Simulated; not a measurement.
# Mo2S4 sheet: levels of theory

Aim: for Mo2S4 sheet, compare levels of theory; the runs are relaxing the atoms and single point.

Method: DFT LDA, scalar-relativistic, plane waves, PAW, and further levels as typed in the inputs.

### Step 1. The starting structure

It takes space group P-3m1 (No. 164, trigonal). Conventional cell: a = 3.160 Å, b = 3.160 Å, c = 27.277 Å, α = 90.00°, β = 90.00°, γ = 120.00°. S (site symmetry 3m) is surrounded by 3 Mo at 2.40 Å. Mo (site symmetry 3m) has 6 S at 2.40 Å as nearest neighbours.

As a file:

```xyz
6
Lattice="3.1600 0.0000 0.0000 -1.5800 2.7366 0.0000 0.0000 0.0000 27.2770" Properties=species:S:1:pos:R:3 pbc="T T T"
S     1.5800    0.9122    9.0000
Mo    0.0000    1.8244   10.5650
S     1.5800    0.9122   12.1300
S     0.0000    1.8244   15.1470
Mo    1.5800    0.9122   16.7120
S     0.0000    1.8244   18.2770
```

### Step 2. Relaxing the atoms: Mo2S4 sheet, no spin

input.yaml reads:

```yaml
crystal:
  lattice:
    - [3.16, 0.0, 0.0]
    - [-1.58, 2.736640276, 0.0]
    - [0.0, 0.0, 27.277]
  atoms:
    - { symbol: S, position: [0.6666666667, 0.3333333333, 0.3299483081] }
    - { symbol: Mo, position: [0.3333333333, 0.6666666667, 0.3873226528] }
    - { symbol: S, position: [0.6666666667, 0.3333333333, 0.4446969975] }
    - { symbol: S, position: [0.3333333333, 0.6666666667, 0.5553030025] }
    - { symbol: Mo, position: [0.6666666667, 0.3333333333, 0.6126773472] }
    - { symbol: S, position: [0.3333333333, 0.6666666667, 0.6700516919] }
  periodic: [true, true, false]
scf:
  occupations: { method: gaussian, width: 0.02 }
  n_extra_bands: 6
output:
  forces: true
  stress: false
  write_density: true
  write_potential: true
  elf: true
  volumetric_format: npy
kpoints:
  mp_grid: { grid: [12, 12, 1] }
hamiltonian:
  xc: lda
relax:
  f_tol: 0.004
  max_steps: 100
```

On the command line:

```
dft run input.yaml --threads 8 --pin off --max-ram 24576MiB --backend cpu --events-out ev --progress --plain --runs-dir out
```

Log, cut to the lines that bear on the results:

```text
Warning: crystal.periodic: the lattice vector that does not repeat stood 0.000° off the slab's normal, 27.277 Å along it as the deck builds it. The run solves the slab on a vector along the normal, 42.354 Å long, with every atom where it was (on the deck's vector they left 18.00 Å outside [...]
Warning: RAYON_NUM_THREADS=8 ignored (pool sized by the plan → 8); use --threads N
[...]
scf.n_extra_bands = 6 over 26 filled bands (N_el = 52.0): the run solves 32 bands
[...]
Pseudopotentials: kind: paw
Pseudopotential: S, paw, valence charge 6, recommended cutoff 420 eV (normal), S.paw
Pseudopotential: Mo, paw, valence charge 14, recommended cutoff 420 eV (normal), Mo.paw
Functional definition: SPW92
[...]
Crystal: 6 atoms, lattice volume = 366.268 Å³
Basis set: ecut = 420 eV, 7077 PW (Γ)
Bands: 32, of which v1, the nominal top of the filled ones, is band 26 counted from 1 (25 counted from 0)
Symmetry: 12 space group operations
Space group: P-3m1 (ITA 164), of the structure as read, at distance tolerance 7.2e-5 Å
k-points: 19 of 144
[...]
SCF iter   1: F=—  HF=-13169.615877 eV  |F-HF|=—  |Δ(HF+E_count)|=         —  Δρ=4.36e-3  dr2=1.08e-1  ethr=1.77e-3  ⟨swp⟩=16.2  Hψ=4960  notcnv=0
[...]
relax step   1: F+E_penalty+E_count = -13169.61214143 eV  Δ(F+E_penalty+E_count) = +0.000e0 eV  max|allowed force component| = 5.011e-1 eV/Å  Δτ_max = 0.0000 Å  (8 SCF iters, dr2 threshold 4.00e-7 eV, accepted)
[...]
relax step   4: F+E_penalty+E_count = -13169.63902912 eV  Δ(F+E_penalty+E_count) = -7.273e-4 eV  max|allowed force component| = 7.238e-3 eV/Å  Δτ_max = 0.0246 Å  (9 SCF iters, dr2 threshold 1.41e-7 eV, accepted)
[...]
relax step   5: F+E_penalty+E_count = -13169.63903652 eV  Δ(F+E_penalty+E_count) = -7.395e-6 eV  max|allowed force component| = 3.292e-3 eV/Å  Δτ_max = 0.0036 Å  (8 SCF iters, accepted)
NSCF: frozen V_eff on 19 k-points
[...]
WARN: The output density's exchange-correlation potential varies sharply where the density is thin. Do not read a vacuum level from v_tot or v_xc, or from such a field of the output density. On a cell that repeats whose density bears no net charge and no dipole along the vacuum's axis use [...]
SCF converged after 8 iterations
Free energy (F): -13169.639037 eV
[...]
E sigma→0 (E₀):  -13169.639037 eV
Fermi energy:    -5.038123 eV
[...]
--- Forces (eV/Å), atoms counted from 1 ---
  atom   1  S      0.00000000    -0.00000000    -0.00300395
  atom   2  Mo    -0.00000000    -0.00000000     0.00329233
  atom   3  S      0.00000000    -0.00000000    -0.00092512
  atom   4  S     -0.00000000     0.00000000     0.00092512
  atom   5  Mo    -0.00000000     0.00000000    -0.00329233
  atom   6  S      0.00000000     0.00000000     0.00300395
[...]
--- Band table (eV; the first three rows and the last of 19) ---
[...]
--- Relaxed structure (5 steps of the walk, 5 accepted, 0 SCFs on fresh bases) ---
  F+E_penalty+E_count = -13169.63903652 eV   max|allowed force component| = 3.292e-3 eV/Å
  cell:  # Å, volume = 366.2682 Å³
    - [3.160000000023772, 0.0, 0.0]
    - [-1.580000000011886, 2.736640275979413, 0.0]
    - [0.0, 0.0, 42.353999999825206]
  atoms:
    - { symbol: S, position: [0.6666666666666667, 0.33333333333333337, 0.21485531718934245] }
    - { symbol: Mo, position: [0.3333333333333334, 0.6666666666666667, 0.2511750970860608] }
    - { symbol: S, position: [0.6666666666666667, 0.33333333333333337, 0.2875713926100951] }
    - { symbol: S, position: [0.3333333333333334, 0.6666666666666667, 0.35645278456591134] }
    - { symbol: Mo, position: [0.6666666666666667, 0.33333333333333337, 0.3928490800899457] }
    - { symbol: S, position: [0.3333333333333334, 0.6666666666666667, 0.42916885998666404] }
```

Wall time 13 s (8 threads of Arm Neoverse V1, shared host); peak memory 0.97 GiB.

Relaxation path:

```csv
step,E - E(step 1) (eV/cell),largest force component (eV/Å)
1,0.0000,0.5011
2,-0.0181,0.2009
3,-0.0262,0.0476
4,-0.0269,0.0072
5,-0.0269,0.0033
```

Step 1 is the start.

Density in a lattice plane of the grid's cell (edges 3.16 and 42.35 Å, at 0.333 of the third edge), which holds S and Mo.

Ten even steps from '0' (0.00 e/Å³) to '9' (6.30 e/Å³):
```
000000
000000
000000
000000
000000
000000
000000
000000
000000
000000
000000
000595
000000
000111
010000
000111
000000
000000
000000
000000
```
Columns run along the first of these edges and rows up along the second, over one cell in 6 and 20 even steps from the bottom left corner. Atoms in the plane (fractional): S at (0.67, 0.21), S at (0.67, 0.29), Mo at (0.67, 0.39).

ELF in the same plane.

Ten even steps from '0' (0.00) to '9' (0.91):
```
000000
000000
000000
000000
000000
000000
000000
000000
000000
000000
575101
232767
787312
616999
242111
606999
000000
000000
000000
000000
```
Columns run along the first of these edges and rows up along the second, over one cell in 6 and 20 even steps from the bottom left corner. Atoms in the plane (fractional): S at (0.67, 0.21), S at (0.67, 0.29), Mo at (0.67, 0.39).

Both are smooth fields of the valence electrons: close to the nuclei they are not physical.

Maxima of ELF outside the ion cores: 0.96 beside S, off the lines to its neighbours, 0.9 Å from S; 0.86 on the S–Mo line, 0.8 Å from S.

### Step 3. Single point: LDA with spin-orbit coupling

It takes the final geometry of step 2.

input.yaml reads:

```yaml
crystal:
  lattice:
    - [3.16, 0.0, 0.0]
    - [-1.58, 2.736640276, 0.0]
    - [0.0, 0.0, 42.3539999998]
  atoms:
    - { symbol: S, position: [0.6666666667, 0.3333333333, 0.2148553172] }
    - { symbol: Mo, position: [0.3333333333, 0.6666666667, 0.2511750971] }
    - { symbol: S, position: [0.6666666667, 0.3333333333, 0.2875713926] }
    - { symbol: S, position: [0.3333333333, 0.6666666667, 0.3564527846] }
    - { symbol: Mo, position: [0.6666666667, 0.3333333333, 0.3928490801] }
    - { symbol: S, position: [0.3333333333, 0.6666666667, 0.42916886] }
  periodic: [true, true, false]
scf:
  occupations: { method: gaussian, width: 0.01 }
  n_extra_bands: 8
output:
  eigenvalues: true
  eigenstates:
    kpoints:
      - [0.0, 0.0, 0.0]
      - [0.016667, 0.016667, 0.0]
      - [0.033333, 0.033333, 0.0]
      - [0.05, 0.05, 0.0]
      - [0.066667, 0.066667, 0.0]
      - [0.1, 0.1, 0.0]
      - [0.133333, 0.133333, 0.0]
      - [0.166667, 0.166667, 0.0]
      - [0.2, 0.2, 0.0]
      - [0.233333, 0.233333, 0.0]
      - [0.25, 0.25, 0.0]
      - [0.266667, 0.266667, 0.0]
      - [0.283333, 0.283333, 0.0]
      - [0.3, 0.3, 0.0]
      - [0.316667, 0.316667, 0.0]
      - [0.333333, 0.333333, 0.0]
      - [0.35, 0.35, 0.0]
      - [0.366667, 0.366667, 0.0]
      - [0.383333, 0.383333, 0.0]
      - [0.4, 0.4, 0.0]
      - [0.025, 0.0, 0.0]
      - [0.05, 0.0, 0.0]
      - [0.075, 0.0, 0.0]
      - [0.1, 0.0, 0.0]
      - [0.5, 0.0, 0.0]
    top_band: c8
    e_range: [-2.5, 3]
kpoints:
  mp_grid: { grid: [12, 12, 1] }
hamiltonian:
  xc: lda
  pseudopotentials: { kind: paw_fr }
magnetization:
  noncollinear: true
  spin_orbit: true
```

On the command line:

```
dft run input.yaml --threads 8 --pin off --max-ram 24576MiB --backend cpu --events-out ev --progress --plain --runs-dir out
```

Log, cut to the lines that bear on the results:

```text
Warning: RAYON_NUM_THREADS=8 ignored (pool sized by the plan → 8); use --threads N
scf.n_extra_bands = 8 over 52 filled bands (N_el = 52.0): the run solves 60 bands
[...]
Pseudopotentials: kind: paw_fr
Pseudopotential: S, paw_fr, valence charge 6, recommended cutoff 420 eV (normal), S.paw#standard-fr
Pseudopotential: Mo, paw_fr, valence charge 14, recommended cutoff 420 eV (normal), Mo.paw#standard-fr
[... 1 set-up line as earlier in the session ...]
[...]
non-collinear run that drives no moment, with spin-orbit: no starting moment large enough to seed its density (crystal.atoms[].spin), no starting occupations that ask for one, no magnetisation constraint and no magnetic field, so the semilocal B_xc is pinned to zero
Crystal: 6 atoms, lattice volume = 366.268 Å³
Basis set: ecut = 420 eV, 7077 PW (Γ)
Bands: 60, of which v1, the nominal top of the filled ones, is band 52 counted from 1 (51 counted from 0)
[...]
SCF iter  10: F=-13171.913920 eV  HF=-13171.913920 eV  |F-HF|=3.69e-9  |Δ(HF+E_count)|=   7.77e-8  Δρ=1.95e-6  dr2=1.84e-8  dr2_m=0.00e0 (ungated)  ethr=1.92e-10  |M|=0.00e0 ∫|m|=0.00e0 μB  |m|>n=0.0e0 m-floor=0.0e0 τ_xc=0.0e0  ⟨swp⟩=15.4  Hψ=2504  notcnv=0
[...]
NSCF: frozen V_eff on 25 k-points
SCF converged after 10 iterations
Magnetization: |M| = 0.0000 μB,  M = (+0.0000, +0.0000, +0.0000) μB
Absolute magnetization: 0.0000 μB (∫|m|)
  site 0: m = (+0.0000, +0.0000, +0.0000) μB, |m| = 0.0000 μB  (R = 0.98 Å)
  site 1: m = (+0.0000, +0.0000, +0.0000) μB, |m| = 0.0000 μB  (R = 0.98 Å)
  site 2: m = (+0.0000, +0.0000, +0.0000) μB, |m| = 0.0000 μB  (R = 0.99 Å)
  site 3: m = (+0.0000, +0.0000, +0.0000) μB, |m| = 0.0000 μB  (R = 0.99 Å)
  site 4: m = (+0.0000, +0.0000, +0.0000) μB, |m| = 0.0000 μB  (R = 0.98 Å)
  site 5: m = (+0.0000, +0.0000, +0.0000) μB, |m| = 0.0000 μB  (R = 0.98 Å)
Free energy (F): -13171.913920 eV
[...]
E sigma→0 (E₀):  -13171.913920 eV
Fermi energy:    -5.037710 eV
[...]
--- Band table (eV; the first three rows and the last of 19) ---
[...]
```

Wall time 66 s (8 threads of Arm Neoverse V1, shared host); peak memory 2.7 GiB.

### Step 4. Single point: r2SCAN with spin-orbit coupling

It takes the final geometry of step 2.

Changes to input.yaml since step 3:

```diff
@@ -50,3 +50,3 @@
 hamiltonian:
-  xc: lda
+  xc: r2scan
   pseudopotentials: { kind: paw_fr }
```

On the command line:

```
dft run input.yaml --threads 8 --pin off --max-ram 24576MiB --backend cpu --events-out ev --progress --plain --runs-dir out
```

Log, cut to the lines that bear on the results:

```text
Warning: RAYON_NUM_THREADS=8 ignored (pool sized by the plan → 8); use --threads N
scf.n_extra_bands = 8 over 52 filled bands (N_el = 52.0): the run solves 60 bands
[...]
[... 1 set-up line as earlier in the session ...]
Pseudopotential: S, paw_fr, valence charge 6, recommended cutoff 500 eV (meta_gga), S.paw#standard-fr
Pseudopotential: Mo, paw_fr, valence charge 14, recommended cutoff 500 eV (meta_gga), Mo.paw#standard-fr
Functional definition: r2SCAN
[...]
non-collinear run that drives no moment, with spin-orbit: no starting moment large enough to seed its density (crystal.atoms[].spin), no starting occupations that ask for one, no magnetisation constraint and no magnetic field, so the semilocal B_xc is pinned to zero
Crystal: 6 atoms, lattice volume = 366.268 Å³
Basis set: ecut = 500 eV, 9227 PW (Γ), exchange–correlation on 96×96×1280 points (64 copies of the dense FFT grid, shifted against one another)
[...]
NSCF: frozen V_eff on 25 k-points
SCF converged after 12 iterations
Magnetization: |M| = 0.0000 μB,  M = (+0.0000, +0.0000, +0.0000) μB
Absolute magnetization: 0.0000 μB (∫|m|)
  site 0: m = (+0.0000, +0.0000, +0.0000) μB, |m| = 0.0000 μB  (R = 0.98 Å)
  site 1: m = (+0.0000, +0.0000, +0.0000) μB, |m| = 0.0000 μB  (R = 0.98 Å)
  site 2: m = (+0.0000, +0.0000, +0.0000) μB, |m| = 0.0000 μB  (R = 0.99 Å)
  site 3: m = (+0.0000, +0.0000, +0.0000) μB, |m| = 0.0000 μB  (R = 0.99 Å)
  site 4: m = (+0.0000, +0.0000, +0.0000) μB, |m| = 0.0000 μB  (R = 0.98 Å)
  site 5: m = (+0.0000, +0.0000, +0.0000) μB, |m| = 0.0000 μB  (R = 0.98 Å)
Free energy (F): -13551.565759 eV
[...]
E sigma→0 (E₀):  -13551.565759 eV
Fermi energy:    -4.950215 eV
[...]
--- Band table (eV; the first three rows and the last of 19) ---
[...]
  the weakly bound empty levels are not read free of the cell's end (spinor_tau)
```

It took 1.8 min on 8 threads of Arm Neoverse V1, shared host; peak memory 4.2 GiB.

[end of part 1 of 2]
